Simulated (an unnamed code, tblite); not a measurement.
# MgTe with GFN2-xTB from a Python script

These are simulated results from tblite 0.8.0, not measurements. The cell was built from a prototype and was relaxed with r2SCAN in plane waves (unnamed code). Not every such cell is a known phase. All runs are without spin polarisation.

Space group P6_3/mmc (No. 194), hexagonal; conventional cell a = 4.868 Å, c = 6.203 Å, 31.82 Å³ an atom. Mg has 5 Te at 2.81–3.10 Å; Te has 5 Mg at 2.81–3.10 Å.

tblite solves periodic systems at the zone centre alone, so the script builds a cluster of 2×2×2 conventional cells (32 atoms), which folds in a coarse mesh of k points.

The script, run.py:

```python
import json
from ase import Atoms
from ase.build import make_supercell
from ase.units import Bohr, GPa, Hartree
from tblite.interface import Calculator

atoms = Atoms(['Mg', 'Mg', 'Te', 'Te'],
              cell=[[4.867598, -0.0, -0.0], [-2.433799, 4.215464, -0.0], [-0.0, -0.0, 6.202654]],
              scaled_positions=[[0.333333, 0.666667, 0.25], [0.666667, 0.333333, 0.75], [0.666667, 0.333333, 0.25], [0.333333, 0.666667, 0.75]],
              pbc=True)
cluster = make_supercell(atoms, [[2, 0, 0], [0, 2, 0], [0, 0, 2]])
calc = Calculator('GFN2-xTB', cluster.numbers, cluster.positions / Bohr, lattice=cluster.cell[:] / Bohr, periodic=cluster.pbc)
calc.set('temperature', 0.02 / Hartree)
calc.set('max-iter', 150)
res = calc.singlepoint()
levels = res.get('orbital-energies') * Hartree
nv = round(res.get('orbital-occupations').sum() / 2)
cells = len(cluster) // len(atoms)
out = {'energy_per_cell': res.get('energy') * Hartree / cells, 'homo': levels[nv - 1], 'lumo': levels[nv],
       'stress': (-res.get('virial') * Hartree / cluster.get_volume() / GPa).tolist(), 'charges': res.get('charges')[:len(atoms)].tolist(), 'electrons': 2 * nv / cells}
json.dump(out, open('results.json', 'w'))
for key, value in out.items():
    print(key, value)
```

Command: `python run.py`.

What it printed:

```
------------------------------------------------------------
  cycle        total energy    energy error   density error
------------------------------------------------------------
      1     -50.72771046128  -5.0844218E+01   8.1959090E-01
      2     -33.84083351632   1.6886877E+01   1.2736151E+00
      3     -44.37006653314  -1.0529233E+01   1.1200762E+00
      4      28.91650521307   7.3286572E+01   1.0982694E+00
      5     -59.04293857722  -8.7959444E+01   6.1098852E-02
      6     -59.05768373608  -1.4745159E-02   4.7204525E-02
      7     -57.82418218838   1.2335015E+00   2.1841392E-01
      8     -59.04877902780  -1.2245968E+00   1.9840193E-02
      9     -59.06032532330  -1.1546296E-02   2.2806896E-02
     10     -59.06060369646  -2.7837316E-04   2.1241793E-02
     11     -59.06028906090   3.1463556E-04   1.9801144E-02
     12     -59.05969968877   5.8937213E-04   1.7395067E-02
     13     -59.06203684835  -2.3371596E-03   8.0105421E-03
     14     -59.06245357388  -4.1672552E-04   2.2398048E-03
     15     -59.06244997074   3.6031323E-06   2.1304837E-03
     16     -59.06245104258  -1.0718329E-06   2.3002682E-03
     17     -59.06247899061  -2.7948032E-05   1.7766266E-03
     18     -59.06248243056  -3.4399546E-06   1.6350883E-03
     19     -59.06248401182  -1.5812539E-06   1.3073550E-03
     20     -59.06249491975  -1.0907937E-05   7.3076591E-04
     21     -59.06250024156  -5.3218020E-06   1.1573079E-04
     22     -59.06250036243  -1.2087820E-07   1.5205747E-05
------------------------------------------------------------

energy_per_cell -200.89656211581814
homo -8.735953927960017
lumo -8.264956797022116
stress [[4.184258996931596, -0.00012458919750221186, 1.5913188008655314e-06], [-0.00012458919750234042, 4.18410999998142, -9.187481155883757e-07], [1.591318800896941e-06, -9.187481156126329e-07, 0.7677554190573603]]
charges [0.1945512048619811, 0.19454406538696878, -0.19454094164452532, -0.19453686361481834]
electrons 16.0
```

The cycle table is in hartree for the whole cluster, and the lines after it are in eV (the energy for one cell). The printed stress is in GPa and positive in compression, and the pressure is its mean diagonal.

GFN2-xTB gives a gap of 0.47 eV. On the same cell, plane-wave PBE (unnamed code, 6×6×4 k points and the special points) gives a gap of 0.65 eV and r2SCAN a gap of 1.18 eV; on shared hosts these took about 5.9 and 14 core-seconds on the 4-atom cell. Spin-orbit coupling, left out in all these runs, can cut or reorder the gap by tenths of an eV, up to about 1 eV with Pb or Bi. xTB was fitted to molecules, so gaps, charges and pressures of solids can be far off, and the gap also depends on the size of the cluster.

The same script was run on cells scaled at fixed shape and fractional coordinates:

```csv
volume (Å³/atom),energy (meV/atom),"pressure (GPa, positive in compression)",gap (eV)
28.00,141.8,9.40,0.60
29.91,52.1,5.74,0.52
31.82,0.0,3.05,0.47
33.73,-23.7,1.02,0.44
35.64,-26.4,-0.51,0.27
```

A Birch-Murnaghan fit puts the minimum at 34.94 Å³/atom, 9.8 % above the given cell, with a bulk modulus of 26.9 GPa at fixed shape.

xTB was fitted mostly to molecules, and a small cluster samples few k points, so gaps, pressures and kinks along a curve can be far from a solid's.

Spin-orbit coupling is left out, which matters wherever the heavy atoms make up the band edges.
